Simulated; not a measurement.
# ZrIr: the change of energy above relaxed cell and pressure with volume per atom

Plane-wave density functional theory, PAW datasets, Gaussian smearing 0.05 eV: one cell in which all forces lie under 0.002 eV/angstrom; stress (xx yy zz yz xz xy) and pressure positive in compression; site moments are of spin alone; formation energy from the elements run alike, uncorrected. The results are calculated, by an electronic-structure code.

Cell of the first row (space group Pm-3m, No. 221):
```
ZrIr
1.0
      3.2233     0.0000     0.0000
      0.0000     3.2233     0.0000
      0.0000     0.0000     3.2233
Zr Ir
1 1
Direct
  0.00000 0.00000 0.00000
  0.50000 0.50000 0.50000
```

Settings of every row: paw set soft_2; functional PBEsol; spin treatment none; moment partition spheres; spin axis none; wave cutoff 420 eV; k mesh 10x10x10; SCF start atoms; lower state search light; symmetry use detected.

Atom first moment, atom hubbard u: 0 on all atoms.

Limits: formation energy without spin-orbit coupling on heavy elements.

| row | volume per atom (Å³) | energy above relaxed cell (meV per atom) | pressure (GPa) | formation energy (eV per atom) |
| --- | --- | --- | --- | --- |
| 1 | 16.745 | 19.56 | 9.21 | -0.7422 |
| 2 | 17.094 | 4.83 | 4.41 | -0.757 |
| 3 | 17.171 | 2.93 | 3.41 | -0.7589 |
| 4 | 17.443 | 0 | 0.04 | -0.7618 |
| 5 | 17.792 | 4.29 | -3.94 | -0.7575 |
| 6 | 18.141 | 16.85 | -7.53 | -0.7449 |
| 7 | 18.447 | ? | ? | ? |

Question: what energy above relaxed cell and pressure should row 7 give?

Worked fit of energy above relaxed cell. Take u = (V_r/V)^(2/3) − 1 with V_r = 17.307 Å³ an atom, which is twice the finite (Eulerian) strain; such expansions in the strain, on which the Birch-Murnaghan equation of state is built, carry the rest volume and the bulk modulus. The shown rows have u = 0.02225, 0.00829, 0.00527, -0.0052, -0.01826, -0.03089. Least squares give energy above relaxed cell = 0.759 + 277.62 × u + 25649.3 × u² − 6578 × u³ meV per atom; a parabola predicts inner rows, each left out in turn, worse (root mean square 0.043 against 0.02 meV per atom). The rows lie off it by 0.00, 0.01, 0.00, -0.01, 0.01, 0.00. Its lowest point lies at u = -0.0054, or V = 17.45 Å³ an atom, and the curvature there gives the bulk modulus at fixed shape and fractions, B = (4/9)(1 + u)² E″(u)/V = 208 GPa. The withheld row has u = -0.04164, so the fit gives 0.759 + 277.62 × (-0.04164) + 25649.3 × (-0.04164)² − 6578 × (-0.04164)³ = 34.15 meV per atom.

The calculation gave 34.04 meV per atom. The fit lies 0.11 meV per atom (0.32 % of the column's range) above it; its largest miss of a shown row is 0.01 meV per atom. This row lies beyond the range of the fit.

Worked fit of pressure. Take u = (V_r/V)^(2/3) − 1 with V_r = 17.307 Å³ an atom, which is twice the finite (Eulerian) strain; such expansions in the strain, on which the Birch-Murnaghan equation of state is built, carry the rest volume and the bulk modulus. The shown rows have u = 0.02225, 0.00829, 0.00527, -0.0052, -0.01826, -0.03089. Least squares give pressure = 1.691 + 321.54 × u + 741.2 × u² GPa; a straight line predicts inner rows, each left out in turn, worse (root mean square 0.19 against 0.0062 GPa). The rows lie off it by 0.00, 0.00, 0.00, 0.00, -0.01, 0.00. The pressure vanishes at u = -0.0053, or V = 17.45 Å³ an atom, and there the bulk modulus at fixed shape and fractions is B = −V dP/dV = (2/3)(1 + u) dP/du = 208 GPa. The withheld row has u = -0.04164, so the fit gives 1.691 + 321.54 × (-0.04164) + 741.2 × (-0.04164)² = -10.41 GPa.

The calculation gave -10.37 GPa. The fit lies 0.04 GPa (0.2 % of the column's range) below it; its largest miss of a shown row is 0.01 GPa. This row lies beyond the range of the fit.

The other values of row 7: formation energy -0.7278 eV per atom.

Run times: 7 timed runs behind this (PBEsol single point; inputs of 2 atoms) took 1 to 1.1 s of wall time each (median 1.1 s), on 4 threads (processor not recorded). The program was a development build.
